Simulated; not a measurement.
**Notes on BaGaGeH**

```
CELL_PARAMETERS angstrom
4.40195 0.00000 0.00000
-2.20097 3.81220 0.00000
0.00000 0.00000 5.39337
ATOMIC_POSITIONS crystal
Ba 0.00000 0.00000 0.00000
H 0.66670 0.33330 0.87590
Ge 0.33330 0.66670 0.45550
Ga 0.66670 0.33330 0.54230
```

Single point with r2SCAN, no spin polarisation. Cutoff 500 eV, PAW datasets, 7×7×5 Γ-centred k mesh, gaussian filling (width 0.0426 eV).

**Question.** Metal or insulator? Give the gap.

**Answer.** The gap is 0.29 eV, direct at the points sampled. A semilocal functional usually gives too small a gap.

**Question.** Is the cell too large or too small?

**Answer.** The pressure is -2.8 GPa (compression positive), so with the atoms held at these fractions the cell would first shrink.

**Question.** What do density and ELF say about some of the short contacts?

**Answer.** H–Ga at 1.80 Å: least valence density 0.48 e/Å³ and ELF 0.44 there. Ge–Ga at 2.58 Å: least valence density 0.37 e/Å³ and ELF 0.65 there, a shared, covalent-like contact. Ba–H at 2.63 Å: least valence density 0.15 e/Å³ and ELF 0.12 there, a closed-shell (ionic or weak) contact. These are pseudo-fields; inside the PAW spheres they differ from the all-electron ones.

**Question.** Give the Bader charges.

**Answer.** Bader charges in e: Ba +1.33, Ga +0.26, Ge -1.00, H -0.60. In the mean Ba gives up most and Ge takes most.

**Question.** What is the character of the valence top and the conduction bottom?

**Answer.** Within 0.7 eV of the edges, the states project mainly on Ge p (67 %) below the gap and on Ga p (25 %), Ga s (20 %) and Ge s (15 %) above it.

**Question.** Which atom feels the largest force, and which way?

**Answer.** The largest is on Ga4: 0.38 eV/Å, components (0.00, 0.00, 0.38). It makes 0° with the line to a nearest neighbour, H2 at 1.80 Å, pointing towards it.

**Question.** What is the formation energy?

**Answer.** -0.60 eV an atom against the elements' usual phases (free molecules for gases, crystals otherwise, with no correction for O₂ or N₂), so it is bound against them; other compounds may still compete. Relaxing would lower it.

Origin: a known structure type with other elements, at an estimated volume, so it need not be a known compound. Caveats: the mesh misses a band edge that the path finds.

Cost: the run behind this (4 atoms in its input) took 73 s on one thread (processor not recorded). The program was a development build.
